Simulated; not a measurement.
Theory: DFT PBE, scalar-relativistic, plane waves, PAW. Cutoff 420 eV, Γ-centred meshes of about 0.25 Å⁻¹ or finer for metals and 0.3 Å⁻¹ for insulators (2π included), Gaussian smearing. No spin polarisation.

All energies are static (0 K, no zero-point motion).

Two relaxed structures of Ca3TlRh:

A.

```
Ca Tl Rh
1.0
    -2.74706    2.74706    5.21039
     2.74706   -2.74706    5.21039
     2.74706    2.74706   -5.21039
Ca Tl Rh
3 1 1
Cartesian
  0.0000 2.7471 4.7846
  2.7471 0.0000 4.7846
  0.0000 0.0000 7.2682
  0.0000 0.0000 1.7327
  0.0000 0.0000 4.4382
```

B.

```
Ca Tl Rh
1.0
     4.43477    0.00000    0.00000
    -1.67603    5.67817    0.00000
    -2.12594   -1.96190    5.84670
Ca Tl Rh
3 1 1
Direct
  0.29738 0.92839 0.19489
  0.70262 0.07161 0.80511
  0.00000 0.50000 0.50000
  0.50000 0.50000 0.00000
  0.00000 0.00000 0.50000
```

Question: Which form is favoured at zero pressure, and by what margin per atom?

Answer: They are level within the accuracy (3 meV/atom apart, with B the lower in these runs). A has space group I4mm (No. 107), 31.5 Å³/atom and no gap on its mesh; B has space group P-1 (No. 2), 29.4 Å³/atom and no gap. Counting all near atoms (those within 1.25 times the shortest distance at each site; a plus sign parts nearer from farther groups; a slash parts the counts of unlike sites), A has Ca 1/2, Tl 1, Rh 6 and B has Ca 4/2+4, Tl 10, Rh 6. In A, around Ca on a site of symmetry 2mm lie 2 Rh at 2.77 Å, 2 Tl at 3.49 Å and 8 Ca at 3.70–3.88 Å; Tl is surrounded by 1 Rh at 2.71 Å and 4 Ca at 3.49 Å; Rh is surrounded by 1 Tl at 2.71 Å and 5 Ca at 2.77–2.83 Å; 1 more site not described. In B, Ca on a site of symmetry 1 has 1 Rh at 2.75 Å, 1 Rh at 2.95 Å, 1 Tl at 3.10 Å, 1 Tl at 3.36 Å, 5 Ca at 3.45–3.73 Å and 1 Tl at 3.82 Å; Tl is surrounded by 2 Ca at 3.10 Å, 4 Ca at 3.29–3.36 Å, 2 Rh at 3.48 Å and 2 Ca at 3.82 Å; around Rh lie 2 Ca at 2.75 Å, 4 Ca at 2.95–2.96 Å and 2 Tl at 3.48 Å; 1 more site not described. Both come from trial cells of a structure search, whose lowest cell (P6_3/m, 29.7 Å³/atom) lies 108 meV/atom below the lower of the two.

The k mesh leaves some 4 meV/atom of noise in the energy of each metallic cell. Spin–orbit coupling, which can matter for Tl, is left out. Trial moments fell under 0.15 μB along the way in I4mm and P-1; another start might hold them. Cells relaxed within their symmetry can be saddle points. Some structure types and database cells were kept out of the candidates from the start, so a known form may be missing.

Wall times, where recorded: PBE single point (2 runs, 5 atoms), 43 to 57 s each; PBE cell relaxation (3 runs, 5 to 10 atoms), 4.6 to 8 min each. They ran on one thread of Intel Xeon at 2.7 GHz. Launch command: `dft run input.yaml --threads 1 --pin off --max-ram 2560MiB --backend cpu --events-out ev --progress --plain --runs-dir out`. Each time covers all that its run computed. The hosts were shared, so the times are rough. The program was a development build.
